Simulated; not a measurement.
AlGaO₃ on the sites of the corundum structure (relaxed group R3c) at its r2SCAN geometry, run in a PAW code at 2 levels of theory. Note: simulated data, non-magnetic, for a generated structure that need not be the stable one.

The r2SCAN input:
```yaml
crystal:
  lattice:
    - [2.4364840636, 1.40670473, 4.3953032608]
    - [-2.4364840636, 1.40670473, 4.3953032608]
    - [0.0, -2.81340946, 4.3953032608]
  atoms:
    - { symbol: Al, position: [0.8505596031, 0.8505596031, 0.8505596031] }
    - { symbol: Ga, position: [0.6419516438, 0.6419516438, 0.6419516438] }
    - { symbol: Al, position: [0.3505596031, 0.3505596031, 0.3505596031] }
    - { symbol: Ga, position: [0.1419516438, 0.1419516438, 0.1419516438] }
    - { symbol: O, position: [0.7346020899, 0.4570242964, 0.0658623667] }
    - { symbol: O, position: [0.9570242964, 0.2346020899, 0.5658623667] }
    - { symbol: O, position: [0.0658623667, 0.7346020899, 0.4570242964] }
    - { symbol: O, position: [0.4570242964, 0.0658623667, 0.7346020899] }
    - { symbol: O, position: [0.5658623667, 0.9570242964, 0.2346020899] }
    - { symbol: O, position: [0.2346020899, 0.5658623667, 0.9570242964] }
kpoints:
  mp_grid: { grid: [6, 6, 6] }
  band_path:
    path:
      - [0.0, 0.0, 0.0]
      - [-0.5, -0.5, -0.5]
      - [-0.5, -0.2349534956, -0.7650465044]
      - [-0.2349534956, 0.2349534956, -0.5]
      - [0.0, 0.0, -0.5]
      - [0.0, 0.3674767478, -0.3674767478]
      - [-0.3674767478, 0.0, -0.6325232522]
      - [-0.5, 0.0, -0.5]
      - [0.0, 0.145833, -0.145833]
    npoints: 1
hamiltonian:
  xc: r2scan
scf:
  occupations: { method: fixed }
  n_extra_bands: 6
output:
  forces: true
  stress: true
  eigenvalues: true
  write_density: true
  write_potential: true
  elf: true
  volumetric_format: npy
```

Main results, then, where recorded, the levels near the gap in eV from the Fermi energy (columns number the bands from 0), one row a point of the path (Γ, T, H₂, H₀, L, S₀, S₂, F, Γ–S₀ (0.40)):
```
Crystal: 10 atoms, lattice volume = 90.387 Å³
Symmetry: 6 space group operations
Space group: R3c (ITA 161)
```
```
Basis set: ecut = 500 eV, 2285 PW (Γ)
k-points: 32 of 216 (time reversal used)
SCF 1 converged in 7 iterations: F = -12084.091517 eV  dr2 = 5.07e-8
Free energy (F): -12084.091517 eV
Fermi energy:    8.226859 eV
--- Forces (eV/Å), atoms counted from 1 ---
  atom   1  Al      0.00000      0.00000    -0.00010
  atom   2  Ga      0.00000      0.00000      0.00019
  atom   3  Al      0.00000      0.00000    -0.00010
  atom   4  Ga      0.00000      0.00000      0.00019
  atom   5  O     -0.00016    -0.00012    -0.00001
  atom   6  O       0.00016    -0.00012    -0.00001
  atom   7  O       0.00019    -0.00008    -0.00001
  atom   8  O     -0.00003      0.00020    -0.00001
  atom   9  O       0.00003      0.00020    -0.00001
  atom  10  O     -0.00019    -0.00008    -0.00001
--- Stress (GPa, compression-positive) ---
        0.021400       0.000000       0.000000
        0.000000       0.021400       0.000000
        0.000000       0.000000       0.016699
  P = ⅓ Tr σ = 0.0198 GPa (0.198 kbar)
```
```tsv
band_31	band_32	band_33	band_34	band_35	band_36
-0.194	-0.089	-0.089	4.810	7.952	10.075
-0.331	-0.331	-0.331	7.441	7.441	10.097
-0.790	-0.425	-0.425	7.932	7.932	9.960
-0.790	-0.425	-0.425	7.932	7.932	9.960
-0.878	-0.258	-0.258	7.522	7.522	9.946
-0.605	-0.472	-0.258	7.716	7.904	9.765
-0.605	-0.472	-0.258	7.716	7.904	9.765
-0.756	-0.436	-0.256	7.741	8.332	9.965
-0.400	-0.209	0.005	5.956	8.258	9.669
```

r2SCAN gives an indirect gap of 4.81 eV, from Γ–S₀ (0.40 of the way from Γ) to Γ; the least direct gap is 4.90 eV at Γ.

HSE06. Against the first input these blocks differ (the band path and keys that only write files left aside):
```yaml
kpoints:
  mp_grid: { grid: [4, 4, 4] }
hamiltonian:
  xc: hse06
```

```
Basis set: ecut = 420 eV, 1779 PW (Γ)
k-points: 13 of 64 (time reversal used)
SCF 1 stopped early in 2 iterations: F = -12054.580212 eV  dr2 = 1.47e-4
Exchange kernel: α = 0.2500, screened, ω = 0.2079 Å⁻¹, Wigner–Seitz truncation, v(0) = 1044.1197 eV·Å³, q-mesh 4×4×4
SCF 2 stopped early in 6 iterations: F = -12056.018324 eV  dr2 = 1.20e-5
hybrid outer 1: dexx = +3.393e-2 eV, tail = 1.26e-4 eV
SCF 3 converged in 5 iterations: F = -12056.017501 eV  dr2 = 2.14e-10
hybrid outer 2: dexx = +1.898e-6 eV, tail = 3.38e-8 eV, Δε = 2.36e-3 eV, ΔF = 6.59e-3 eV/Å
Free energy (F): -12056.017501 eV
Fermi energy:    7.301944 eV
--- Forces (eV/Å), atoms counted from 1 ---
  atom   1  Al      0.00000      0.00000    -0.00844
  atom   2  Ga      0.00000      0.00000      0.01386
  atom   3  Al      0.00000      0.00000    -0.00844
  atom   4  Ga      0.00000      0.00000      0.01386
  atom   5  O       0.00457      0.01806    -0.00181
  atom   6  O     -0.00457      0.01806    -0.00181
  atom   7  O     -0.01793    -0.00507    -0.00181
  atom   8  O       0.01336    -0.01299    -0.00181
  atom   9  O     -0.01336    -0.01299    -0.00181
  atom  10  O       0.01793    -0.00507    -0.00181
--- Stress (GPa, compression-positive) ---
       -0.730189       0.000000       0.000000
        0.000000      -0.730189       0.000000
        0.000000       0.000000      -0.599714
  P = ⅓ Tr σ = -0.6867 GPa (-6.867 kbar)
```
```tsv
band_31	band_32	band_33	band_34	band_35	band_36
-0.093	0.000	0.000	5.968	9.184	11.207
-0.257	-0.257	-0.257	8.709	8.709	11.295
-0.752	-0.368	-0.368	9.271	9.271	11.101
-0.752	-0.368	-0.368	9.271	9.271	11.101
-0.860	-0.195	-0.195	8.828	8.828	11.056
-0.564	-0.403	-0.195	9.043	9.225	10.917
-0.564	-0.403	-0.195	9.043	9.225	10.917
-0.714	-0.348	-0.192	9.084	9.680	11.135
-0.339	-0.121	0.090	7.162	9.582	10.776
```

HSE06 gives an indirect gap of 5.88 eV, from Γ–S₀ (0.40 of the way from Γ) to Γ; the least direct gap is 5.97 eV at Γ. The mean pressure is -0.7 GPa (compression positive), so HSE06 would shrink the cell's volume. The stress of a hybrid is loosely converged here.

The hybrids run on coarser meshes, which limits their stresses and small splittings of levels.

Totals of different functionals can't be compared.

The meshes of the hybrids are coarse, so their gaps aren't converged to the digits shown.

Cost: 5 timed runs behind this (inputs of 10 atoms) needed 11 to 69 s of wall time each (median 42 s), on 2 threads of AMD EPYC 7R13 (Zen 3), plus one NVIDIA H100 GPU for one of the runs. Of these: r2SCAN single point, 15 s on 2 threads; HSE06 single point, 42 s on one NVIDIA H100 GPU, with 2 threads; r2SCAN relaxation, 69 s on 2 threads. Launch command of the longest: `dft run input.yaml --threads 2 --pin off --max-ram 29491MiB --backend cpu --events-out ev --progress --plain --runs-dir out`. The times give a sense of scale, and aren't a controlled comparison. The hosts were shared, so the times are rough. The program was a development build.
